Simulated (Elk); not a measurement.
**A metal with nuclear charge 43.00 (Tc)**

Elk 11.2.3 (with local patches), all-electron APW+lo, PBE, scalar-relativistic bands, R·Kmax = 7.5, lmax = 8, energies extrapolated to zero smearing, Fermi–Dirac smearing of 0.054 eV, spheres of 2.39 bohr, meshes bcc 17×17×17, fcc 17×17×17, hcp 16×16×9; all structures at 14.60 Å³/atom, hcp at c/a = 1.62. For eight real non-magnetic metals such differences agreed with a second LAPW code within 2 meV/atom on the same meshes, but the meshes themselves leave up to 10 meV/atom. N(EF) comes from the interpolated density of states. The volume was set, not relaxed.

```tsv
structure	E − E(bcc, no spin) (meV/atom)	N(EF), interpolated DOS (states/eV/atom)
bcc	0.0	1.45
fcc	?	?
hcp	-247.5	1.01
```

Q: Fill in "N(EF), interpolated DOS (states/eV/atom)" for the row "fcc".

A: 1.12.

Q: Fill in "E − E(bcc, no spin) (meV/atom)" for the row "fcc".

A: -179.0.

Cost: 3 timed runs behind this took 11 to 27 s of wall time each, on one thread of Intel Xeon 6975P-C (Granite Rapids). Launch command: `OMP_NUM_THREADS=1 elk`. The hosts were shared with other jobs, which can slow a run.
